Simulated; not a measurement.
Molecular dynamics on a 1×1×1 supercell (3 atoms) of MoS2 (CdCl2 type), relaxed with r2SCAN+rVV10. Forces come from PBEsol: constant energy and volume (NVE), velocities drawn at 450 K, steps of 3 fs. Classical nuclei, no spin polarisation; a few dozen steps show the first response, not equilibrium. The structure comes from a prototype and may be hypothetical.

```yaml
crystal:
  lattice:
    - [1.5965300421, 0.9217570496, 6.0772315024]
    - [-1.5965300421, 0.9217570496, 6.0772315024]
    - [0.0, -1.8435140992, 6.0772315024]
  atoms:
    - { symbol: Mo, position: [0.0, 0.0, 0.0] }
    - { symbol: S, position: [0.2474267352, 0.2474267352, 0.2474267352] }
    - { symbol: S, position: [0.7525732648, 0.7525732648, 0.7525732648] }
kpoints:
  mp_grid: { grid: [6, 6, 6] }
hamiltonian:
  xc: pbesol
scf:
  occupations: { method: fermi_dirac, width: 0.039 }
md:
  ensemble: nve
  temperature: 450
  timestep: 3.0
  n_steps: 30
  initial_velocities: maxwell_boltzmann
  seed: 9480
```

Run as `dft run input.yaml --threads 4 --pin off --max-ram 3686MiB --backend cpu --events-out ev --progress --plain --runs-dir out`.

Q: It ran on 4 threads of Arm Neoverse V2 (shared host). About how long did it take, and how much host memory at the peak?

A: About 35 s, with a peak of 0.48 GiB.

Q: How do temperature and energy develop?

A: The temperature starts at 450 K, is lowest at step 8 (28 K, 24 fs) and ends at 319 K. The atoms start on their lattice sites with kinetic energy alone, so much of it first passes into potential energy. The conserved energy stays within 0.35 meV an atom. By the last step the atoms have moved 0.05 Å in the root mean square, the drift of the whole cell taken out, 0.06 Å at most.

| step | t (fs) | T (K) | free energy F from step 0 (meV/atom) | kinetic energy (meV/atom) | largest force (eV/Å) |
| --- | --- | --- | --- | --- | --- |
| 0 | 0 | 450 | 0.0 | 38.8 | 0.09 |
| 1 | 3 | 425 | 2.2 | 36.7 | 0.40 |
| 2 | 6 | 372 | 6.8 | 32.0 | 0.69 |
| 3 | 9 | 299 | 13.2 | 25.8 | 0.93 |
| 4 | 12 | 218 | 20.2 | 18.8 | 1.12 |
| 5 | 15 | 142 | 26.8 | 12.3 | 1.26 |
| 6 | 18 | 81 | 32.1 | 7.0 | 1.36 |
| 7 | 21 | 41 | 35.6 | 3.5 | 1.41 |
| 8 | 24 | 28 | 36.8 | 2.4 | 1.41 |
| 9 | 27 | 41 | 35.6 | 3.5 | 1.37 |
| 10 | 30 | 78 | 32.4 | 6.7 | 1.29 |
| 11 | 33 | 133 | 27.6 | 11.4 | 1.16 |
| 12 | 36 | 196 | 22.1 | 16.9 | 1.00 |
| 13 | 39 | 259 | 16.6 | 22.3 | 0.81 |
| 14 | 42 | 310 | 12.1 | 26.7 | 0.62 |
| 15 | 45 | 343 | 9.3 | 29.5 | 0.51 |
| 16 | 48 | 350 | 8.6 | 30.2 | 0.55 |
| 17 | 51 | 334 | 10.1 | 28.8 | 0.73 |
| 18 | 54 | 298 | 13.3 | 25.6 | 0.98 |
| 19 | 57 | 250 | 17.4 | 21.6 | 1.18 |
| 20 | 60 | 204 | 21.5 | 17.5 | 1.35 |
| 21 | 63 | 168 | 24.6 | 14.4 | 1.47 |
| 22 | 66 | 151 | 26.1 | 13.0 | 1.52 |
| 23 | 69 | 155 | 25.7 | 13.4 | 1.50 |
| 24 | 72 | 180 | 23.5 | 15.5 | 1.42 |
| 25 | 75 | 219 | 20.1 | 18.9 | 1.27 |
| 26 | 78 | 262 | 16.4 | 22.6 | 1.08 |
| 27 | 81 | 300 | 13.0 | 25.9 | 0.86 |
| 28 | 84 | 325 | 10.9 | 28.0 | 0.65 |
| 29 | 87 | 332 | 10.3 | 28.6 | 0.65 |
| 30 | 90 | 319 | 11.4 | 27.5 | 0.64 |

Positions (Å) and forces (eV/Å) at step 30:
```
Mo   0.000  -0.009   0.009     0.033   0.157  -0.498
S   -0.053   0.025   4.512     0.456  -0.188   0.086
S    0.054   0.001  13.694    -0.488   0.030   0.412
```
